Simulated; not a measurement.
The calculation used DFT PBE, scalar-relativistic, plane waves, PAW. Settings: cutoff 420 eV, Γ-centred meshes spaced at most about 0.3 Å⁻¹, and about 0.25 Å⁻¹ or finer for metals (2π included), Gaussian smearing. No spin polarisation.

Temperature and zero-point effects are left out.

Two forms of Hf₂AlN₃ were relaxed alike.

A.

```
Hf Al N
1.0
     3.10906    0.00000    0.00000
    -1.55453    2.69253    0.00000
     0.00000    0.00000    7.74075
Hf Al N
2 1 3
Direct
  0.33333 0.66667 0.66681
  0.66667 0.33333 0.33319
  0.00000 0.00000 0.00000
  0.66667 0.33333 0.85498
  0.00000 0.00000 0.50000
  0.33333 0.66667 0.14502
```

B.

```
Hf Al N
1.0
     3.07066    0.00000    0.00000
    -1.53533    2.65927    0.00000
     0.00000    0.00000   16.14522
Hf Al N
4 2 6
Direct
  0.66667 0.33333 0.08353
  0.66667 0.33333 0.41647
  0.33333 0.66667 0.91647
  0.33333 0.66667 0.58353
  0.66667 0.33333 0.75000
  0.33333 0.66667 0.25000
  0.00000 0.00000 0.82717
  0.00000 0.00000 0.17283
  0.00000 0.00000 0.50000
  0.00000 0.00000 0.00000
  0.00000 0.00000 0.32717
  0.00000 0.00000 0.67283
```

Question: Which is lower in energy, and by how much?

Answer: A is lower, by 163 meV/atom. A has Hf and Al ordered on rock salt sites, space group P-3m1 (No. 164), 10.8 Å³/atom and no gap on its mesh; B has space group P6_3/mmc (No. 194), 11.0 Å³/atom and no gap. In A, around Hf lie 6 N at 2.21–2.31 Å, 9 Hf at 3.11–3.15 Å and 3 Al at 3.14 Å; Al has 6 N at 2.12 Å, 6 Al at 3.11 Å and 6 Hf at 3.14 Å; N on a site of symmetry 3m is surrounded by 3 Al at 2.12 Å and 3 Hf at 2.31 Å; 1 more site not described. In B, Hf has 6 N at 2.23–2.29 Å, 9 Hf at 3.07–3.23 Å and 3 Al at 3.22 Å; around Al lie 6 N at 2.17 Å, 6 Al at 3.07 Å and 6 Hf at 3.22 Å; N on a site of symmetry 3m has 3 Al at 2.17 Å, 3 Hf at 2.29 Å and 1 N at 2.49 Å; 1 more site not described. Both come from invented guesses.

These runs have no spin–orbit coupling, which can matter for Hf. Cells relaxed within their symmetry can be saddle points.
